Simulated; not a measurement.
# Li3As: Core-electron binding energies

Cell: a COD entry, its atoms then relaxed with PBE in this cell, repeated to a supercell; a hole's nearest image is 7.6 Å away.

Space group P6_3/mmc (No. 194); a = 4.3870, c = 7.8100 Å, γ = 120.00°.

| site | Wyckoff | site symmetry | x | y | z |
| --- | --- | --- | --- | --- | --- |
| Li1 | 2b | -6m2 | 0.0000 | 0.0000 | 0.7500 |
| Li7 | 4f | 3m. | 0.3333 | 0.6667 | 0.0847 |
| As19 | 2d | -6m2 | 0.3333 | 0.6667 | 0.7500 |

One atom of each set is listed; the run and its k-mesh use a cell of 24 atoms with edges of 7.60, 7.60, 7.81 Å.

The numbers come from a DFT calculation (PBE, plane waves and PAW, scalar-relativistic, 420 eV cutoff, Γ-centred 3×3×3 k-points, fixed occupations).

Each value is a total-energy difference between the cell with one core hole and the ground state (ΔSCF), counted from the top of the valence band. The cell with the hole is spin-polarised, as the shell with the hole is left with one unpaired spin. The periodic images are corrected with the calculated ε∞ = 7.48, 7.48, 7.50.

(1) Give the As 3d lines of each distinct site.

Absolute PBE values can be off by an eV or more. Multiplets, satellites and widths aren't calculated.

## Answers

(1) 

```csv
line,atom,first shell,E_B (eV),j = l + ½ / j = l − ½ (eV)
As 3d,19,11 Li at 2.53–2.84 Å,40.0,39.7 / 40.4
```

For p, d and f shells E_B is the weighted mean of the two lines, whose splitting comes from the free atom's Dirac orbitals.

Run time: the run behind this (24 atoms in its input) took 43 s of wall time on one thread of Intel Xeon 6975P-C (Granite Rapids). Command: `dft run input.yaml --threads 1 --pin off --max-ram 2560MiB --backend cpu --events-out ev --progress --plain --runs-dir out`. The host was shared, so the time is rough. The program was a development build.
